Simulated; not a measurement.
**TlBiS₂ (NaFeO2-type structure)**

Computed with an electronic-structure code (plane waves, PAW, 420 eV cutoff): PBE, scalar-relativistic, no spin polarisation, 10×10×10 k-mesh, Gaussian smearing of 0.05 eV; PAW files: the program's generated set soft_2.

```
Tl Bi S
1.0
     2.07842    1.19997    7.44890
    -2.07842    1.19997    7.44890
     0.00000   -2.39995    7.44890
Tl Bi S
1 1 2
Direct
  0.50000 0.50000 0.50000
  0.00000 0.00000 0.00000
  0.26319 0.26319 0.26319
  0.73681 0.73681 0.73681
```

The start was a prototype's sites filled with these elements; the Crystallography Open Database holds the compound in this structure.

The run above is the reference. The same cell was run again with other input settings; several of them aren't fit for production, so the rows show the settings' effect and aren't properties of the material.

```tsv
keys changed	outcome	ΔE (meV/atom)	P (GPa)	gap on the mesh (eV)	cell moment (μB)	largest force component (eV/Å)	SCF iterations	rough core-seconds	new warnings
none (reference)	converged	0.0	0.0	0.50	–	0.001	–	–	–
scf.occupations.width: 0.05 → null; scf.occupations.method: "gaussian" → "tetrahedron"; hamiltonian.dispersion: "d4"	converged	–	-1.8	0.50	–	0.080	6	25	band table not solved further; dispersion switch in reach; tetrahedron derivatives may miss energy slope
scf.algorithm: "direct_min"; basis.xc_grid: 3; kpoints.mp_grid.grid: [10, 10, 10] → [3, 3, 3]	converged	-4.5	-0.3	0.51	–	0.030	7	8	–
hamiltonian.xc: "pbe" → "pbesol"	converged	–	-2.7	0.41	–	0.047	6	24	–
accuracy: "medium"; scf.lower_state_search: "full"; scf.occupations.method: "gaussian" → "cold"; scf.occupations.width: 0.05 → 0.005	converged	0.0	0.0	0.50	–	0.001	6	40	stability check not made
```

ΔE is the energy with the smearing extrapolated to zero. It is left out where the change alters the Hamiltonian or the spin treatment. The varied runs start from atomic densities (corrected by the program's trained start where that serves), with the default search for lower states unless a row changes it.

(1) What happens with these changes: basis.xc_grid: 1?

(2) What happens with these changes: basis.ecutwfc: 420 → "450 eV"?

Answers:

(1) outcome converged, ΔE (meV/atom) 0.0, P (GPa) 0.0, gap on the mesh (eV) 0.50, largest force component (eV/Å) 0.000, SCF iterations 6, rough core-seconds 40.

(2) outcome converged, ΔE (meV/atom) -0.4, P (GPa) 0.0, gap on the mesh (eV) 0.50, largest force component (eV/Å) 0.000, SCF iterations 6, rough core-seconds 40.

The pair part of a dispersion correction pulls inward (a three-body part mostly pushes out), and in metals and ionic crystals with large ions it often overbinds.

3 further runs (cut off, refused for memory, with changed atoms or starts, or in doubt) are left out.

Of the reference: Semilocal functionals underestimate band gaps, commonly by a third or more. For elements this heavy, spin–orbit coupling would shift levels and gaps; it isn't included here. The relaxed cell is 5 % larger in volume than the cell of this structure in the Crystallography Open Database (26.59 Å³/atom, 2006).

Hardware used for the timed runs behind this: 2 threads of Arm Neoverse N1. The hosts were shared with other jobs. The program was a development build.
